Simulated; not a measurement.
# Forms of Mg2CdO3: one energy to predict

Level of theory: DFT PBE, scalar-relativistic, plane waves, PAW. All cells share a 420 eV cutoff and Γ-centred k meshes spaced about 0.3 Å⁻¹ or finer (0.25 for metals, 2π included). No spin polarisation.

All energies are static (0 K, no zero-point motion). Rows are sorted by volume; energies count from the lowest form computed. Coordination counts O atoms around Cd and Mg (those within 1.25 times the shortest such distance or 1.15 times the sum of covalent radii, 1.27 where that leaves under three).

```csv
row,form,source,atoms,coordination,V (Å³/atom),gap on mesh (eV),ΔE (meV/atom)
1,P-3m1,invented,6,"Mg 6, Cd 6",10.9,1.95,8
2,C2/m,invented,12,"Mg 6, Cd 6",11.0,1.89,22
3,C2/c,invented,12,"Mg 6, Cd 6",11.1,1.48,31
4,Immm,invented,6,"Mg 6, Cd 6",11.1,1.65,?
5,I4/mmm,invented,6,"Mg 6, Cd 6",11.2,1.14,67
6,Cmc2_1,invented,12,"Mg 4, Cd 4",13.5,1.89,0
```

The cell of row 4:

```cif
data_structure
_symmetry_space_group_name_H-M 'Immm'
_symmetry_Int_Tables_number 71
_cell_length_a 3.1202
_cell_length_b 4.4919
_cell_length_c 9.4842
_cell_angle_alpha 90.000
_cell_angle_beta 90.000
_cell_angle_gamma 90.000
_cell_volume 132.93
loop_
_atom_site_label
_atom_site_type_symbol
_atom_site_symmetry_multiplicity
_atom_site_Wyckoff_symbol
_atom_site_fract_x
_atom_site_fract_y
_atom_site_fract_z
_atom_site_occupancy
Mg1 Mg 4 i 0.00000 0.00000 0.66867 1
Cd1 Cd 2 a 0.00000 0.00000 0.00000 1
O1 O 4 j 0.50000 0.00000 0.81447 1
O2 O 2 d 0.00000 0.50000 0.00000 1
```

**Question.** How far above the lowest form does the open row lie?

**Answer.** 33 meV/atom, which puts it level, within the accuracy, with row 3 and below row 5. Counting O atoms around Cd and Mg, row 4 has Mg 6, Cd 6 and the lowest form (row 6) has Mg 4, Cd 4.

An observed structure of this formula, if there is one, may be missing.

Kohn–Sham gaps at this level usually fall short of measured ones. Cells relaxed within their symmetry can be saddle points. Some candidate types were left out of the draw beforehand, so a known form may be missing.

Wall-clock times, where recorded: PBE cell relaxation (12 runs, 6 to 12 atoms), 7 s to 3.7 min each on one thread; PBE phonon run, 16 min on 3 threads. They ran on Arm Neoverse V2. Launch command of the longest: `dft run input.yaml --threads 3 --pin off --max-ram 7680MiB --backend cpu --events-out ev --progress --plain --runs-dir out`. This isn't a like-for-like benchmark. The hosts were shared, so the times are rough. The program was a development build.
